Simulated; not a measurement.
**Structure relaxation of Ca₂Bi**

The calculation used DFT PBE, scalar-relativistic, plane waves, PAW.

The start puts Ca₂Bi on the anti-quartz structure type (P3_221, No. 154), with Bi in place of Si, Ca in place of O, at a guessed volume.

The final relaxation ran on this input, with the default PAW datasets:

```yaml
crystal:
  lattice:
    - [7.4897516964, 0.0, 0.0]
    - [-3.7448758482, 6.4863152371, 0.0]
    - [0.0, 0.0, 6.780668048]
  atoms:
    - { symbol: Ca, position: [0.4045167092, 0.273665631, 0.2598449058] }
    - { symbol: Ca, position: [0.726334369, 0.1308510783, 0.9265115724] }
    - { symbol: Ca, position: [0.8691489217, 0.5954832908, 0.5931782391] }
    - { symbol: Ca, position: [0.273665631, 0.4045167092, 0.7401550942] }
    - { symbol: Ca, position: [0.1308510783, 0.726334369, 0.0734884276] }
    - { symbol: Ca, position: [0.5954832908, 0.8691489217, 0.4068217609] }
    - { symbol: Bi, position: [0.3185837991, 0.0, 0.6666666667] }
    - { symbol: Bi, position: [0.0, 0.3185837991, 0.3333333333] }
    - { symbol: Bi, position: [0.6814162009, 0.6814162009, 0.0] }
basis:
  ecutwfc: 420
kpoints:
  mp_grid: { grid: [6, 6, 6] }
hamiltonian:
  xc: pbe
scf:
  occupations: { method: gaussian, width: 0.1 }
output:
  forces: true
  stress: true
  eigenvalues: true
relax:
  adjacent_minimum: "off"
  f_tol: 0.01
  max_steps: 80
  cell: { stress_tol: 0.05 }
```

Launched as:

```bash
dft run input.yaml --threads 1 --pin off --max-ram 2560MiB --backend cpu --events-out ev --progress --plain --runs-dir out
```

Time: 3 min on 1 thread of Intel(R) Xeon(R) 6975P-C (Granite Rapids), with other jobs on the host, peak memory 0.86 GiB.

End of the output:

```
SCF converged after 6 iterations
Free energy (F): -48095.666294 eV
Harris-Foulkes:  -48095.666294 eV  (|F-HF|=1.46e-11)
Internal energy: -48095.621481 eV  (E = F + TS)
E sigma→0 (E₀):  -48095.643888 eV
Entropy (-TS):   -0.044813 eV (-4.979 meV/atom)
Fermi energy:    7.048820 eV
--- Per-component energies (eV) ---
  E_band       = -1349.063558
  E_kinetic    = 2573.375047
  E_local      = -10042.044855  (includes V_loc(G=0)·N_el)
  E_nonlocal   = 2054.604356
  E_hartree    = 3383.135497
  E_xc         = -1272.492586
  E_vxc        = -1454.335794  (∫ρ·V_xc dr)
  E_paw        = -37141.375337  (= ΣΔE_a)
  E_vpaw       = -1246.931908  (= ΣTr[D̂ρ^β])
  E_aug_tail   = -0.001362  (compensation charges beyond the density's cutoff)
  E_ewald      = -7650.822241
  E_smearing   = -0.044813  (= −TS)
  E_closure    = 0.000000  (closes the sum)
  Σ components = -48095.666294   (vs F -48095.666294, Δ=0.00e0)
--- Forces (eV/Å), atoms counted from 1 ---
  atom   1  Ca     0.00352324     0.00641269    -0.00047534
  atom   2  Ca    -0.00731518    -0.00015513    -0.00047534
  atom   3  Ca     0.00379194    -0.00625756    -0.00047534
  atom   4  Ca     0.00379194     0.00625756     0.00047534
  atom   5  Ca     0.00352324    -0.00641269     0.00047534
  atom   6  Ca    -0.00731518     0.00015513     0.00047534
  atom   7  Bi     0.00536381     0.00000000     0.00000000
  atom   8  Bi    -0.00268191     0.00464520     0.00000000
  atom   9  Bi    -0.00268191    -0.00464520     0.00000000
  max |Σ_I F_I| component: 2.91e-17 eV/Å
--- Stress (GPa, compression-positive) ---
       -0.025091       0.000000       0.000000
        0.000000      -0.025091       0.000000
        0.000000       0.000000      -0.040182
  P = ⅓ Tr σ = -0.0301 GPa (-0.301 kbar)
--- Relaxed structure (4 steps of the walk, 4 accepted, 1 SCFs on fresh bases) ---
  F+E_penalty+E_count = -48095.66629392 eV   max|allowed force component| = 7.315e-3 eV/Å   (the final SCF, on the basis selected at the relaxed cell)
  cell:  # Å, volume = 330.3277 Å³
    - [7.449530, 0.000000, 0.000000]
    - [-3.724765, 6.451482, 0.000000]
    - [0.000000, 0.000000, 6.873163]
  atoms:
    - { symbol: Ca, position: [0.404553, 0.273560, 0.262199] }
    - { symbol: Ca, position: [0.726440, 0.130993, 0.928866] }
    - { symbol: Ca, position: [0.869007, 0.595447, 0.595532] }
    - { symbol: Ca, position: [0.273560, 0.404553, 0.737801] }
    - { symbol: Ca, position: [0.130993, 0.726440, 0.071134] }
    - { symbol: Ca, position: [0.595447, 0.869007, 0.404468] }
    - { symbol: Bi, position: [0.321361, 0.000000, 0.666667] }
    - { symbol: Bi, position: [0.000000, 0.321361, 0.333333] }
    - { symbol: Bi, position: [0.678639, 0.678639, 0.000000] }
```

Absolute energies hang on the potentials; compare differences alone.

The result has space group P3_221 (No. 154). Ca is coordinated by 3 Bi at 3.22–3.32 Å and 1 Ca at 3.68 Å (next Ca at 3.77 Å); Bi has 6 Ca at 3.22–3.32 Å.

Against the elements it lies at -0.54 eV/atom. Formation energies are uncorrected and refer to the elements' standard structures at the same level.

The k mesh leaves about 4 meV/atom of noise in metals. Spin–orbit coupling is left out.

Symmetry constrained the relaxation, so the result can be a saddle point.